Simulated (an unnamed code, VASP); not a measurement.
**SnS: VASP beside the unnamed code**

File INCAR:

```
PREC     = Accurate       # precision mode
ENCUT    = 520            # plane-wave cutoff, eV
EDIFF    = 1E-7           # SCF threshold, eV
ISMEAR   = -1             # smearing method
SIGMA    = 0.05           # smearing width, eV
LREAL    = False          # projectors in reciprocal space
LASPH    = True           # aspherical terms in the spheres
NELM     = 80             # most SCF steps
ALGO     = Normal         # electronic algorithm
ISIF     = 2              # what is computed and relaxed
LWAVE    = False          # write WAVECAR
LCHARG   = False          # write CHGCAR
GGA      = PE             # functional
NBANDS   = 17             # bands
```

Contents of KPOINTS:

```
regular mesh
0
Gamma
  8 8 7
```

The input POSCAR:

```
SnS
1.0
    2.3153022644     -2.7958336380      0.0000000000
    2.3153022644      2.7958336380      0.0000000000
    0.0000000000      0.0000000000      3.6613149271
Sn S
1 1
Direct
    0.0000000000      0.0000000000      0.0000000000
    0.5000000000      0.5000000000      0.5000000000
```

File input.yaml:

```yaml
crystal:
  lattice:
    - [2.3153022644, -2.795833638, 0.0]
    - [2.3153022644, 2.795833638, 0.0]
    - [0.0, 0.0, 3.6613149271]
  atoms:
    - { symbol: Sn, position: [0.0, 0.0, 0.0] }
    - { symbol: S, position: [0.5, 0.5, 0.5] }
hamiltonian:
  xc: pbe
  pseudopotentials: { kind: paw }
kpoints:
  mp_grid: { grid: [8, 8, 7] }
scf:
  occupations: { method: fermi_dirac, width: 0.05 }
output:
  forces: true
  stress: true
  eigenvalues: true
```

Change from the starting cell: volume scaled by 1.04.

Alike in both runs: task single point; functional PBE; k mesh 8 × 8 × 7; occupations fermi-dirac, width 0.05 eV; no spin polarisation.

|  | VASP | unnamed code |
| --- | --- | --- |
| version | VASP 6.6.1 | unnamed code |
| potentials or method | VASP PAW PBE potentials, release 64 (Sn_d, S) | unnamed-code PAW |
| plane-wave cutoff (eV) | 520 | 420 |
| valence electrons in the cell | 20 | 20 |

VASP gave:

- gap on the k mesh at the Fermi level (eV): none
- pressure (GPa): -1.8
- largest component of the traceless stress (GPa): 0.35

**Question.** Estimate the unnamed code's values.

**Answer.** gap on the k mesh at the Fermi level (eV): none; pressure (GPa): -1.7; largest component of the traceless stress (GPa): 0.36.

A gap of «none» marks a metal or a gap that the smearing closes.

How long it took:

|  | VASP | unnamed code |
| --- | --- | --- |
| wall time | not given | 1.9 s |
| run on | 1 core | 1 thread |
| processor | Intel Xeon Platinum 8488C (Sapphire Rapids) | Intel Xeon at 2.3 GHz |
| launch command | `mpirun -np 1 vasp_std > vasp.out` | `dft run input.yaml --threads 1 --pin off --max-ram 3584MiB --backend cpu --events-out ev --progress --plain --runs-dir out` |

Each run was timed once on a shared host, so it is rough. A run may also have computed things that aren't shown. The unnamed code was a development build. These times show the scale of the cost.
